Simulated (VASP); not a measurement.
Input of a VASP 6.6.1 run:

INCAR

```
SYSTEM = BaO
ALGO     = Fast           ! electronic algorithm
EDIFF    = 1E-7           ! SCF threshold, eV
ENCUT    = 520            ! plane-wave cutoff, eV
GGA      = PS             ! functional
ISIF     = 2              ! what is computed and relaxed
ISMEAR   = 0              ! smearing method
LASPH    = .True.         ! aspherical terms in the spheres
LCHARG   = .False.        ! write CHGCAR
LREAL    = .False.        ! projectors in reciprocal space
LWAVE    = .False.        ! write WAVECAR
NBANDS   = 15             ! bands
NELM     = 100            ! most SCF steps
PREC     = Accurate       ! precision mode
SIGMA    = 0.01           ! smearing width, eV
```

File KPOINTS:

```
k-points
0
Gamma
  6 6 6
  0 0 0
```

POSCAR

```
BaO
1.0
    0.0000000000      2.9627201889      2.9627201889
    2.9627201889      0.0000000000      2.9627201889
    2.9627201889      2.9627201889      0.0000000000
Ba O
1 1
Direct
    0.0000000000      0.0000000000      0.0000000000
    0.2500000000      0.2500000000      0.2500000000
```

Potentials or basis: VASP PAW PBE potentials, release 64 (Ba_sv, O).

Command:

```console
$ cat potpaw_PBE.64/Ba_sv/POTCAR potpaw_PBE.64/O/POTCAR > POTCAR
$ mpirun -np 1 vasp_std > vasp.out
```

**Question.** What does it give for the band gap on the k mesh?

**Answer.** 2.21 eV, indirect (least direct gap 3.43 eV).

**Question.** Predict the pressure.

**Answer.** -0.1 GPa.

Caveat: the PAW data sets were made with another functional, which shifts forces and pressure a little; spin-orbit coupling is left out, which moves the levels of the heavy elements. As with any semilocal functional, this PBEsol gap is likely too small.

The PBEsol single point behind this (2 atoms in its input) took 11 s on one MPI rank of Intel Xeon Platinum 8559C (Emerald Rapids). The host was shared with other jobs.
